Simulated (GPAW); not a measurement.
Here is a GPAW 26.7.0 calculation.

File run.py:

```python
from ase.filters import FrechetCellFilter
from ase.io import read, write
from ase.optimize import BFGS
from gpaw import GPAW, PW

atoms = read('POSCAR')

calc = GPAW(mode=PW(600),
            xc='LDA',
            kpts={'size': (6, 6, 6), 'gamma': True},
            occupations={'name': 'fermi-dirac', 'width': 0.05},
            nbands=26,
            convergence={'density': 1e-05, 'energy': 1e-05},
            maxiter=150,
            txt='gpaw.txt')
atoms.calc = calc
opt = BFGS(FrechetCellFilter(atoms), trajectory='relax.traj', logfile='-')
done = opt.run(fmax=0.02, steps=60)
calc.write('gs.gpw')
write('result.traj', atoms)
print('Converged:', done)
print('Cell:', atoms.cell.cellpar().round(4))
print('Volume:', round(atoms.get_volume(), 4))
print(atoms.get_scaled_positions().round(5))
```

POSCAR

```
NbW
1.0
    0.0000000000      2.6732835600      2.6732835600
    2.6732835600      0.0000000000      2.6732835600
    2.6732835600      2.6732835600      0.0000000000
Nb W
1 1
Direct
    0.0000000000      0.0000000000      0.0000000000
    0.5000000000      0.5000000000      0.5000000000
```

Potentials or basis: the program's PAW data sets (release 1.2.1) made for this functional, pw.

Launch:

```bash
$ OMP_NUM_THREADS=1 python run.py
```

Task: What does it give for the band gap on the k mesh?

Result: None (metal or under the smearing width).

Task: Predict the relaxed cell.

Result: a = 3.708 Å, b = 3.708 Å, c = 3.708 Å, α = 60.00°, β = 60.00°, γ = 60.00°.

Task: Estimate the relaxed volume.

Result: 18.03 Å³/atom.

Task: Estimate the space group after relaxing (to 0.05 Å).

Result: Fm-3m (No. 225).

Final structure:
```cif
data_structure
_symmetry_space_group_name_H-M 'P 1'
_symmetry_Int_Tables_number 1
_cell_length_a 3.7082
_cell_length_b 3.7082
_cell_length_c 3.7082
_cell_angle_alpha 60.000
_cell_angle_beta 60.000
_cell_angle_gamma 60.000
_cell_volume 36.06
loop_
_atom_site_label
_atom_site_type_symbol
_atom_site_fract_x
_atom_site_fract_y
_atom_site_fract_z
_atom_site_occupancy
Nb1 Nb 0.00000 0.00000 0.00000 1
W1 W 0.50000 0.50000 0.50000 1
```

Caveat: the real-space grid changes only in steps as the cell moves. The run has no spin-orbit coupling, so splittings on W are missing.

Timing: the LDA cell relaxation behind this (2 atoms in its input) took 41 s on one thread of Arm Neoverse V2. The host was shared, so the time is rough.
